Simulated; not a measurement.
**SiC: equation of state**

One table from this session's results is given with a row withheld; the runs are named, their logs left out.

Method: DFT PBE, scalar-relativistic.

1 further run of the same task is left out (set aside as unsound or not needed).

### The starting structure

The structure is cubic, space group F-43m (No. 216). The conventional cell has a = 4.380 Å, b = 4.380 Å, c = 4.380 Å, α = 90.00°, β = 90.00°, γ = 90.00°. Si (site symmetry -43m) has 4 C at 1.90 Å as nearest neighbours. C (site symmetry -43m) is surrounded by 4 Si at 1.90 Å.

Coordinates:

```xyz
2
Lattice="0.0000 2.1899 2.1899 2.1899 0.0000 2.1899 2.1899 2.1899 0.0000" Properties=species:S:1:pos:R:3 pbc="T T T"
Si    0.0000    0.0000    0.0000
C     1.0949    1.0949    1.0949
```

The structure (zincblende type) was typed from a prototype and relaxed by PAW; whether it is the ground state wasn't tested.

Atoms are numbered in the order of the input: Si1, C2.

Set-up of the first run:

input.yaml

```yaml
crystal:
  lattice:
    - [0.0, 2.1455490268, 2.1455490268]
    - [2.1455490268, 0.0, 2.1455490268]
    - [2.1455490268, 2.1455490268, 0.0]
  atoms:
    - { symbol: Si, position: [0.0, 0.0, 0.0] }
    - { symbol: C, position: [0.25, 0.25, 0.25] }
kpoints:
  mp_grid: { grid: [16, 16, 16] }
scf:
  occupations: { method: fermi_dirac, width: 0.08 }
hamiltonian:
  xc: pbe
  pseudopotentials: { kind: all_electron, lapw: { basis_error: 0.0005 } }
output:
  forces: true
  stress: true
  eigenvalues: true
```

Steps of the session up to this table: Volume × 0.9405, LAPW; Volume × 0.9405, PAW; Volume × 0.9405, crystal datasets; Volume × 0.98, LAPW; Volume × 0.98, PAW; Volume × 1.02, LAPW; Volume × 1.02, PAW; Volume × 1.06, LAPW; Volume × 1.06, PAW; Volume × 1.06, crystal datasets.

One table of the session follows, with a row left open; its other results are not shown here.

```
          method  volume (Å³/atom)  gap on the k mesh (eV)
            LAPW             9.877                    1.31
            LAPW            10.292                    1.35
            LAPW            10.502                    1.37
            LAPW            10.712                    1.39
            LAPW            11.132                    1.42
             PAW             9.877                       ?
             PAW            10.292                    1.35
             PAW            10.502                    1.37
             PAW            10.712                    1.39
             PAW            11.132                    1.42
crystal datasets             9.877                    1.31
crystal datasets            10.502                    1.37
crystal datasets            11.132                    1.42
```

Q: Estimate the row for PAW, 9.877 from the others.

The run gave: gap on the k mesh (eV): 1.32. In the column «gap on the k mesh (eV)» it lies between crystal datasets, 9.877 (1.31) and LAPW, 10.292 (1.35).

Caveats from the session: Warnings in the runs' records: crystal datasets made.

Run times: 13 timed runs behind this (inputs of 2 atoms) took 3.1 to 27 s of wall time each (median 12 s), on one thread (processor not recorded). The program was a development build.
